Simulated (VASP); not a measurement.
## AgAu under changes of volume

One of the cells (18.193 Å³/atom); the others are scaled copies at fixed shape and fractional positions:

```xyz
2
Lattice="2.9373 0.0000 0.0000 0.0000 2.9373 0.0000 0.0000 0.0000 4.2173" Properties=species:S:1:pos:R:3 pbc="T T T"
Ag    0.0000    0.0000    0.0000
Au    1.4687    1.4687    2.1086
```

The cell was built by a generator and needn't be a form met in nature.

```yaml
Program: VASP 6.6.1
Functional: r2SCAN
Potentials_or_basis: VASP PAW PBE potentials, release 64 (Ag, Au)
Cutoff: 520 eV
k_mesh: 9 × 9 × 6
Occupations: fermi-dirac, width 0.05 eV
Spin: no spin polarisation
```

```csv
volume (Å³/atom),energy over the lowest point (meV/atom),pressure (GPa)
16.766,?,?
17.123,1.76,2.1
17.480,0.00,-0.6
18.193,12.92,-5.1
18.550,26.17,-6.9
18.906,43.13,-8.4
```

Problem. What does the run at 16.766 Å³/atom give?

Solution. Energy over the lowest point 10.11 meV/atom; pressure 5.3 GPa.

Worked out: A Birch-Murnaghan fit of order 3 (a polynomial in V^(-2/3)) to the other rows has its minimum at 17.40 Å³/atom with B0 = V·E''(V) = 129 GPa and B' = 5.9 at fixed shape and positions, which overstates the stiffness. It gives 10.11 meV/atom at 16.766 Å³/atom, against the run's 10.11, and -dE/dV = 5.4 GPa, against 5.3.

Energies are extrapolated to zero smearing.

Caveats: the PAW data sets were made with another functional, which shifts forces and pressure a little.

Run times: 6 timed runs behind this (r2SCAN equation of state; inputs of 2 atoms) took 64 to 74 s of wall time each (median 71 s), on one MPI rank of Intel Xeon Platinum 8488C (Sapphire Rapids). Launch command: `mpirun -np 1 vasp_std > vasp.out`. The hosts were shared, so the times are rough.
